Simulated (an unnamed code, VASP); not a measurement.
**Au in VASP and in the unnamed code**

The input INCAR:

```
PREC     = Accurate       # precision mode
ENCUT    = 520            # plane-wave cutoff, eV
EDIFF    = 1E-6           # SCF threshold, eV
ISMEAR   = -1             # smearing method
SIGMA    = 0.05           # smearing width, eV
LREAL    = False          # projectors in reciprocal space
LASPH    = True           # aspherical terms in the spheres
NELM     = 100            # most SCF steps
ALGO     = Normal         # electronic algorithm
ISIF     = 2              # what is computed and relaxed
LWAVE    = False          # write WAVECAR
LCHARG   = False          # write CHGCAR
GGA      = PE             # functional
NBANDS   = 18             # bands
```

Contents of KPOINTS:

```
Automatic mesh
0
Gamma
  12 12 12
```

File POSCAR:

```
Au
1.0
    0.0000000000      2.4457647097      2.4457647097
    2.4457647097      0.0000000000      2.4457647097
    2.4457647097      2.4457647097      0.0000000000
Au
2
Direct
   -0.1250000000     -0.1250000000     -0.1250000000
    0.1250000000      0.1250000000      0.1250000000
```

Input for the unnamed code:

```yaml
crystal:
  lattice:
    - [0.0, 2.4457647097, 2.4457647097]
    - [2.4457647097, 0.0, 2.4457647097]
    - [2.4457647097, 2.4457647097, 0.0]
  atoms:
    - { symbol: Au, position: [-0.125, -0.125, -0.125] }
    - { symbol: Au, position: [0.125, 0.125, 0.125] }
kpoints:
  mp_grid: { grid: [12, 12, 12] }
scf:
  occupations: { method: fermi_dirac, width: 0.05 }
hamiltonian:
  xc: pbe
  pseudopotentials: { kind: paw }
output:
  forces: true
  stress: true
  eigenvalues: true
  populations: true
```

Change from the starting cell: volume scaled by 0.5, PAW files.

Alike in both runs: task single point; functional PBE; k mesh 12 × 12 × 12; occupations fermi-dirac, width 0.05 eV; no spin polarisation.

|  | VASP | unnamed code |
| --- | --- | --- |
| version | VASP 6.6.1 | unnamed code |
| potentials or method | VASP PAW PBE potentials, release 64 (Au) | PAW with the unnamed code's default frozen-core files, scalar-relativistic |
| plane-wave cutoff (eV) | 520 | 420 |
| valence electrons in the cell | 22 | 38 |

```csv
,VASP,unnamed code,unnamed code less VASP
pressure (GPa),242.0,249.3,+7.31
```

The two sets of potentials don't hold the same shells in valence.

Caveats: the cell as given lies far from equilibrium; so large a pressure means that the cell lies far from this level's equilibrium, or that cutoff or potentials fall short (VASP). Spin-orbit coupling is left out, which matters for the levels of Au.

Cost of the runs:

- unnamed code: 2 s of wall time on 1 thread of an AMD EPYC 7R43 (Zen 3), started by `dft run input.yaml --threads 1 --pin off --max-ram 2048MiB --backend cpu --events-out ev --progress --plain --runs-dir out`.

Each time is that of a single run on a shared host, so it is rough. A run may also have computed things that aren't shown. The unnamed code was a development build. These times show the scale of the cost.
